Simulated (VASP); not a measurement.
Input of a VASP 6.6.1 run:

INCAR

```
SYSTEM = TlBr
PREC     = Accurate       ! precision mode
ENCUT    = 520            ! plane-wave cutoff, eV
EDIFF    = 1E-7           ! SCF threshold, eV
ISMEAR   = 0              ! smearing method
SIGMA    = 0.01           ! smearing width, eV
LREAL    = .FALSE.        ! projectors in reciprocal space
LASPH    = .TRUE.         ! aspherical terms in the spheres
NELM     = 100            ! most SCF steps
ALGO     = Normal         ! electronic algorithm
ISIF     = 2              ! what is computed and relaxed
LWAVE    = .FALSE.        ! write WAVECAR
LCHARG   = .FALSE.        ! write CHGCAR
GGA      = ML             ! functional
LUSE_VDW = .TRUE.       
AGGAC    = 0.0          
ZAB_VDW  = -1.8867      
IBRION   = 2              ! ionic algorithm
NSW      = 60             ! ionic steps
EDIFFG   = -0.01          ! ionic threshold
```

Contents of KPOINTS:

```
regular mesh
0
G
  1 1 1
  0 0 0
```

Contents of POSCAR:

```
TlBr
1.0
    9.0000000000      0.0000000000      0.0000000000
    0.0000000000      9.0000000000      0.0000000000
    0.0000000000      0.0000000000     12.0000000000
Br Tl
1 1
Direct
    0.5014444400      0.5023333300      0.3937420400
    0.5014444400      0.5023333300      0.6119246200
```

Potentials or basis: VASP PAW PBE potentials, release 64 (Br, Tl_d).

Launch:

```console
$ cat potpaw_PBE.64/Br/POTCAR potpaw_PBE.64/Tl_d/POTCAR > POTCAR
$ mpirun -np 1 vasp_gam > vasp.out
```

Problem. What does it give for the gap between the frontier levels?

Solution. 3.26 eV.

Problem. Estimate the energy gained by relaxing.

Solution. 26.3 meV/atom.

Forces in eV/Å, atoms in the order of the input:
```
Br   0.000  0.000  0.008
Tl   0.000  0.000 -0.008
```

Caveat: the PAW data sets were made with another functional, which shifts forces and pressure a little; spin-orbit coupling is left out, which as a rule narrows the gap of such compounds by several tenths of an eV.

Cost: the vdW-DF2 relaxation behind this (2 atoms in its input) took 27 min of wall time on one MPI rank of AMD EPYC 9R45 (Zen 5). The host was shared with other jobs, which can slow a run.
